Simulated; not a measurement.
Relaxation of AlB2-type ThGa₂, step by step

Method: PBE, scalar-relativistic; no spin polarisation; PAW, 420 eV, Γ-centred 6×6×4 mesh, 0.05 eV Gaussian smearing; PAW files: the program's generated set soft_2.

The start was a prototype's sites filled with these elements; the Crystallography Open Database holds the compound in this structure.

```yaml
crystal:
  lattice:
    - [4.2467134727, 0.0, 0.0]
    - [-2.1233567364, 3.6777617499, 0.0]
    - [0.0, 0.0, 4.5981802416]
  atoms:
    - { symbol: Th, position: [0.0, 0.0, 0.0] }
    - { symbol: Ga, position: [0.3333333333, 0.6666666667, 0.5] }
    - { symbol: Ga, position: [0.6666666667, 0.3333333333, 0.5] }
basis:
  ecutwfc: 420
  ecutrho_ratio: 4
kpoints:
  mp_grid: { grid: [6, 6, 4] }
hamiltonian:
  xc: pbe
scf:
  occupations: { method: gaussian, width: 0.05 }
output:
  forces: true
  stress: true
  eigenvalues: true
relax:
  f_tol: 0.04
  max_steps: 40
  cell: { stress_tol: 0.4, fix: [volume] }
```

Launched as:
```sh
dft run input.yaml --threads 4 --pin off --max-ram 8192MiB --backend cpu --events-out ev --progress --plain --runs-dir out
```

Positions (Å) and forces (eV/Å) at the first step:

```xyz
3
Lattice="4.247 0.000 0.000 -2.123 3.678 0.000 0.000 0.000 4.598" Properties=species:S:1:pos:R:3:forces:R:3 pbc="T T T"
Th    0.000    0.000    0.000    0.000    0.000    0.000
Ga    0.000    2.452    2.299    0.000    0.000    0.000
Ga    2.123    1.226    2.299    0.000    0.000    0.000
```

Where does the relaxation end?

After 3 further evaluations the energy is 25.7 meV/atom lower and the largest force component 0.000 eV/Å; space group P6/mmm. The volume was held, and the pressure there is -5.2 GPa, so this isn't the equilibrium cell.
```xyz
3
Lattice="4.355 0.000 0.000 -2.178 3.772 0.000 0.000 0.000 4.372" Properties=species:S:1:pos:R:3 pbc="T T T"
Th    0.000    0.000    0.000
Ga    0.000    2.514    2.186
Ga    2.178    1.257    2.186
```

The course:

```tsv
step	E − E(end) (meV/atom)	largest force component (eV/Å)	P (GPa)	a (Å)	b (Å)	c (Å)	accepted
1	25.66	0.000	-4.51	4.247	4.247	4.598	yes
2	0.25	0.000	-5.18	4.344	4.344	4.394	yes
3	0.00	0.000	-5.21	4.355	4.355	4.372	yes
4	0.00	0.000	-5.21	4.355	4.355	4.372	yes
```

Late in the path the plane-wave basis is renewed for the changed cell, which shifts energy and pressure at the same geometry (Pulay error), so rows before the renewal hold an offset.

Step 3 in full:

```xyz
3
Lattice="4.355 0.000 0.000 -2.178 3.772 0.000 0.000 0.000 4.372" Properties=species:S:1:pos:R:3:forces:R:3 pbc="T T T"
Th    0.000    0.000    0.000    0.000    0.000    0.000
Ga    0.000    2.514    2.186    0.000    0.000    0.000
Ga    2.178    1.257    2.186    0.000    0.000    0.000
```

Run time: 1.8 s on 4 threads of AMD EPYC 9R45 96-Core Processor (Zen 5) (shared host), peak memory 0.5 GiB.

These numbers lack spin–orbit coupling. The k-mesh is coarse, so small energy differences aren't converged.
